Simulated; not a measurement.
## Relaxing germanium (simple cubic)

The calculation used an electronic-structure code, DFT, PBEsol, plane waves (420 eV) with PAW, scalar-relativistic. (PAW data from PBE, frozen cores regenerated.)

k-point mesh 11×11×11, Fermi-Dirac smearing 0.1 eV, no spin polarisation. Cell and atoms relax.

Starting structure:

```yaml
crystal:
  lattice:
    - [2.749147533, 0.0, 0.0]
    - [0.0, 2.749147533, 0.0]
    - [0.0, 0.0, 2.749147533]
  atoms:
    - { symbol: Ge, position: [0.0, 0.0, 0.0] }
hamiltonian:
  xc: pbesol
  pseudopotentials:
    kind: paw
    paw:
      Ge: "pseudopotentials/Ge.paw"
basis:
  ecutwfc: 420
  fft_grid_basis: typed
kpoints:
  mp_grid: { grid: [11, 11, 11], shift: [0, 0, 0] }
magnetization:
  spin_polarized: false
scf:
  occupations: { method: fermi_dirac, width: 0.1 }
relax:
  max_steps: 60
  f_tol: 0.01
  cell: {}
```

Problem. What cell does the relaxation end in?

Solution. Pm-3m with a = 2.669 Å; 19.01 Å³ per atom against 20.78 at the start (-8.5 %).

Problem. How much energy does the relaxation gain?

Solution. 33.5 meV per atom.

Path of the relaxation (the plane waves are chosen anew near the end, which can shift the energy a little):

| step | E − E(final) (meV/atom) | V (Å³/atom) | P (GPa) | max force (eV/Å) |
| --- | --- | --- | --- | --- |
| 0 | 33.48 | 20.778 | -5.57 | 0.000 |
| 1 | 1.41 | 18.632 | 1.58 | 0.000 |
| 2 | -0.26 | 19.067 | -0.26 | 0.000 |
| 3 | -0.32 | 19.005 | -0.01 | 0.000 |
| 4 | 0.00 | 19.005 | 0.00 | 0.000 |

The PBEsol relaxation behind this took 1.6 s of wall time on 2 threads of Arm Neoverse V2. The host was shared, and the program was a development build.
